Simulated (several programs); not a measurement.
**Many methods on one cell: PbO2 (1T monolayer)**

A free-standing 1T monolayer of PbO2, relaxed with r2SCAN in the unnamed code, was computed with several methods. The sheet's in-plane cell has a = 3.369 Å, b = 3.369 Å (γ = 120.0°), and its outermost atoms lie 2.08 Å apart along the normal. Around Pb lie 6 O at 2.21 Å; around O lie 3 Pb at 2.21 Å. These are computed values for a spin-unpolarised cell that may be hypothetical; none is a measurement.

```yaml
crystal:
  lattice:
    - [3.36901, 0.00000, 0.00000]
    - [-1.68450, 2.91765, 0.00000]
    - [0.00000, 0.00000, 28.78876]
  atoms:
    - { symbol: Pb, position: [0.00000, 0.00000, 0.31262] }
    - { symbol: O, position: [0.33333, 0.66667, 0.34875] }
    - { symbol: O, position: [0.66667, 0.33333, 0.27649] }
```
The sheet repeats along a and b alone.

Gaps and times are for a single point on this cell. Times are rough, from shared hosts (AMD EPYC 7R13 Processor; Intel Xeon Platinum 8124M CPU @ 3.00GHz; NVIDIA H100 80GB HBM3), and each method has its own mesh and cell size. PM6 (MOPAC), PM7 (MOPAC), GFN1-xTB (tblite), GFN2-xTB (tblite) treat a cluster of cells at its zone centre, which samples few k points: where these miss a band edge, the gap comes out too large for that reason alone. Gaps from k meshes are read at a limited set of points (mesh, symmetry points, PBE's band edges), so each method's own least gap may be somewhat smaller. xTB and the PM methods were fitted mostly to molecules, and can miss a solid's gap by electronvolts. Minimal bases can be far off for gaps. Times of the plane-wave ladder aren't listed, since it ran on unlike processors and cards. GLLB-SC's gap includes the derivative discontinuity. d marks a direct gap, i an indirect one (no mark: not told apart), a dash a value that wasn't computed or didn't pass its checks.

```csv
method,kind,gap (eV),atoms computed,processor time
PM7 (MOPAC),semi-empirical,5.88,cluster,–
PM6 (MOPAC),semi-empirical,6.19,cluster,–
GFN1-xTB (tblite),tight binding,2.00,cluster,–
GFN2-xTB (tblite),tight binding,1.27,cluster,–
light PBE (260 eV and a coarse mesh),light plane-wave,1.41 i,3,2.3 s
PBE+SOC,semilocal,1.46 i,3,–
LDA,semilocal,1.37 i,3,–
PBE/single zeta (GPAW),small basis,1.31 i,3,–
PBE,semilocal,1.44 i,3,–
PBE0,hybrid,3.24 i,3,–
r2SCAN,semilocal,1.73 i,3,–
HSE06,hybrid,2.52 i,3,–
GLLB-SC (GPAW),model potential,2.91,3,–
HSE06+SOC,hybrid,2.53 i,3,–
r2SCAN0,hybrid,3.42 i,3,–
Hartree-Fock,exact exchange,9.59 i,3,–
```

Against HSE06 (2.52 eV) and with closed or daggered gaps left aside, the nearest gap at the points sampled is that of HSE06+SOC (+0.01 eV) and the farthest that of Hartree-Fock (+7.07 eV). HSE06 is only a yardstick of convenience, and nearness to it can be luck.

Only the rows marked +SOC include spin-orbit coupling.
